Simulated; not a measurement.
The elements of this relaxed trial sheet are hidden behind letters. Only a and b repeat, and vacuum parts the sheet from its images along c.

```
lattice vectors (Å)
   4.7465    0.0000    0.0000
   0.0000    4.7827    0.0000
   0.0000    0.0000   28.4511
fractional positions
X 0.0000 0.7788 0.2860
X 0.5000 0.3563 0.2863
Z 0.5000 0.8646 0.3239
```

These are results of DFT PBE, scalar-relativistic, plane waves, PAW, not measurements. Plane waves to 420 eV, a 10×10×1 mesh through Γ for the 3-atom cell and 0.10 eV Gaussian smearing; no spin polarisation.

| Property | Result |
| --- | --- |
| Layer group | pm11 (No. 11) |
| In-plane cell | a = 4.746 Å, b = 4.783 Å, γ = 90.0° |
| Area per atom | 7.57 Å² |
| Thickness between the outermost nuclei | 1.08 Å |
| Energy over the elements | +0.11 eV/atom |
| Gap on the 10×10×1 mesh of the 3-atom cell | 0 eV (a metal) |

Energies are uncorrected and count from the elements' standard states at the same level.

Question: X is a p-block element of period 5 and Z is a d-block element of period 5. Which elements are they?

Answer: X = Te, Z = Pd, so the formula is Te2Pd. Te at height 0.00 Å has 2 Pd at 2.64 Å; Te at height 0.01 Å has 2 Pd at 2.58–2.66 Å; Pd at height 1.08 Å has 4 Te at 2.58–2.66 Å. Other elements may fit the hints; this set was computed.

These runs have no spin–orbit coupling, which can matter for Te. A structure relaxed within its symmetry needn't be a true minimum.

Wall-clock times with 3 atoms in the input, where recorded: PBE single point (2 runs), 12 to 41 s each; PBE cell relaxation (2 runs), 3.6 to 6.6 min each. They ran on one thread of Intel Xeon Platinum 8488C (Sapphire Rapids). The times give a sense of scale, and aren't a controlled comparison. The hosts were shared with other jobs. The program was a development build.
